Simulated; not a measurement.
Theory: DFT PBE, scalar-relativistic, plane waves, PAW. All cells share a 420 eV cutoff and Γ-centred k meshes spaced at most about 0.3 Å⁻¹ (about 0.25 or finer for metals, 2π included). No spin polarisation.

Each guess is relaxed in cell and atoms at zero pressure, on a coarse mesh first where it starts far from rest and then on a converged one. The steps can't lower the symmetry of the start, but it can rise. Energies are static (0 K, no zero-point motion).

Two unrelaxed guesses for HfSnSe₄:

A.

```yaml
crystal:
  lattice:
    - [4.19887, 0.00000, 0.00000]
    - [-2.09944, 3.63633, 0.00000]
    - [0.00000, 0.00000, 8.72862]
  atoms:
    - { symbol: Hf, position: [0.00000, 0.00000, 0.00000] }
    - { symbol: Sn, position: [0.00000, 0.00000, 0.50000] }
    - { symbol: Se, position: [0.33333, 0.66667, 0.74327] }
    - { symbol: Se, position: [0.33333, 0.66667, 0.25673] }
    - { symbol: Se, position: [0.66667, 0.33333, 0.74327] }
    - { symbol: Se, position: [0.66667, 0.33333, 0.25673] }
```

B.

```yaml
crystal:
  lattice:
    - [0.00000, 4.49848, 4.49848]
    - [4.49848, 0.00000, 4.49848]
    - [4.49848, 4.49848, 0.00000]
  atoms:
    - { symbol: Hf, position: [0.50000, 0.50000, 0.50000] }
    - { symbol: Sn, position: [0.00000, 0.00000, 0.00000] }
    - { symbol: Se, position: [0.61900, 0.12700, 0.12700] }
    - { symbol: Se, position: [0.12700, 0.12700, 0.12700] }
    - { symbol: Se, position: [0.12700, 0.61900, 0.12700] }
    - { symbol: Se, position: [0.12700, 0.12700, 0.61900] }
```

Question: Which guess leads to the lower structure, and by how much?

Answer: A ends lower, by 1.04 eV/atom. A: P6/mmm at 22.2 Å³/atom → P6/mmm at 21.9 Å³/atom; B: F-43m at 30.3 Å³/atom → F-43m at 41.4 Å³/atom. Counting Se atoms around Hf and Sn (those within 1.25 times the shortest such distance or 1.15 times the sum of covalent radii; the shortest distance is added where it is long for a bond), the end of A has Hf 12, Sn 12 from 3.4 Å and the end of B has Hf 12 from 4.1 Å, Sn 4. End of A. Conventional cell: a = 4.950 Å, c = 6.198 Å. Hf is surrounded by 2 Sn at 3.10 Å and 12 Se at 3.16 Å; Sn has 2 Hf at 3.10 Å and 12 Se at 3.35 Å; around Se lie 1 Se at 2.69 Å, 3 Se at 2.86 Å, 3 Hf at 3.16 Å, 3 Sn at 3.35 Å and 1 Se at 3.50 Å. End of B. Conventional cell: a = 9.979 Å. Around Hf lie 12 Se at 4.09 Å; Sn has 4 Se at 2.52 Å; Se is surrounded by 1 Sn at 2.52 Å, 3 Se at 2.95 Å, 3 Hf at 4.09 Å and 3 Se at 4.11 Å.

Ends held by symmetry can be saddle points. Neither end is the lowest form computed: that has Hf and Sn ordered on cadmium iodide sites, space group P-3m1 (No. 164) and lies 0.83 eV/atom below the better end. These runs have no spin–orbit coupling, which can matter for Hf. Some types were kept out of the candidates beforehand, so the set may lack a known form.
